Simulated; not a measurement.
Level of theory: DFT PBE, scalar-relativistic, plane waves, PAW. Settings: cutoff 420 eV, Γ-centred meshes spaced at most about 0.3 Å⁻¹, and about 0.25 Å⁻¹ or finer for metals (2π included), Gaussian smearing. No spin polarisation.

Temperature and zero-point effects are left out.

**Question.** Order these relaxed structures of La₃AsPt₂ by energy, lowest first, with the energy over the lowest of them.
A.

Space group P-6m2 (No. 187). a = 5.114 Å, b = 5.114 Å, c = 6.355 Å, α = 90.00°, β = 90.00°, γ = 120.00°
```csv
atom,site,symmetry,x,y,z
La,1f,-6m2,0.6667,0.3333,0.5000
La,1a,-6m2,0.0000,0.0000,0.0000
La,1b,-6m2,0.0000,0.0000,0.5000
As,1e,-6m2,0.6667,0.3333,0.0000
Pt,2h,3m.,0.3333,0.6667,0.2762
```

B.

Space group P6/mmm (No. 191). a = 7.550 Å, b = 7.550 Å, c = 3.920 Å, α = 90.00°, β = 90.00°, γ = 120.00°
| atom | site | symmetry | x | y | z |
| --- | --- | --- | --- | --- | --- |
| La | 3g | mmm | 0.5000 | 0.0000 | 0.5000 |
| As | 1a | 6/mmm | 0.0000 | 0.0000 | 0.0000 |
| Pt | 2c | -6m2 | 0.3333 | 0.6667 | 0.0000 |

**Answer.** B (0 meV/atom), A (95 meV/atom). Both come from invented guesses. The lowest form computed isn't among them: it has space group I4/mmm (No. 139), 31.2 Å³/atom and lies 137 meV/atom below the best shown.

These runs have no spin–orbit coupling, which can matter for Pt. Cells relaxed within their symmetry can be saddle points. Some structure types and database cells were kept out of the candidates from the start, so a known form may be missing.
